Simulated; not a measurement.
## GdTl3: Y on a Tl site

Computed with a plane-wave PAW code (scalar-relativistic, PAW set soft_2): PBEsol, collinear spin, 420 eV cutoff, k-mesh 3×3×3.

The relaxed host crystal (no gap at this level of theory):

```cif
data_structure
_symmetry_space_group_name_H-M 'P 1'
_symmetry_Int_Tables_number 1
_cell_length_a 4.6934
_cell_length_b 4.6934
_cell_length_c 4.6934
_cell_angle_alpha 90.000
_cell_angle_beta 90.000
_cell_angle_gamma 90.000
_cell_volume 103.39
loop_
_atom_site_label
_atom_site_type_symbol
_atom_site_fract_x
_atom_site_fract_y
_atom_site_fract_z
_atom_site_occupancy
Gd1 Gd 0.00000 0.00000 0.00000 1
Tl1 Tl 0.00000 0.50000 0.50000 1
Tl2 Tl 0.50000 0.50000 0.00000 1
Tl3 Tl 0.50000 0.00000 0.50000 1
```

Supercell of 16 atoms, rows of the matrix [[-1,1,1],[1,-1,1],[1,1,-1]] times the cell vectors; Y on a Tl site at (0.000, 0.500, 0.500) in fractions of the cell above. Atoms are relaxed at the host's cell, from a start shaken by 0.03 Å near the defect.

Nearest atoms to the Y atom: in the perfect crystal Gd 3.32 Å, Gd 3.32 Å, Tl 3.32 Å, Tl 3.32 Å, Tl 3.32 Å, Tl 3.32 Å, Tl 3.32 Å, Tl 3.32 Å; relaxed Tl 3.25 Å, Tl 3.25 Å, Tl 3.25 Å, Tl 3.25 Å, Tl 3.25 Å, Tl 3.25 Å, Tl 3.25 Å, Tl 3.25 Å.

```
charge  moment of the cell (μB)  moment on Y (μB)  gap of the cell on the mesh (eV)
     0                    28.78              0.13                              0.00
```

Formation energy of the neutral defect: -0.25 eV, taking atoms from and to the elements' standard states (no corrections for gases), so it belongs to those chemical potentials alone.

A negative value doesn't mean that the atoms enter by themselves: with the elements as reservoirs, compounds of them would form first.

Caveats: Gd without a U keeps its half-filled shell, but its 4f levels lie too near the Fermi level; open f or d shells may hold a state above the lowest; small supercell, so energies and levels can be off by tenths of an eV; one random start near the defect, so other minima are possible.

Wall time of the runs, where recorded: PBEsol single point (16 atoms), 4.6 s; PBEsol cell relaxation (4 atoms), 5.9 s; PBEsol relaxation (16 atoms), 89 s. They ran on 8 threads of Intel Xeon 6975P-C (Granite Rapids). Launch command: `dft run input.yaml --threads 8 --pin off --max-ram 14336MiB --backend cpu --events-out ev --progress --plain --runs-dir out`. Each time covers all that its run computed. The machines were shared, so the times are rough. The program was a development build.
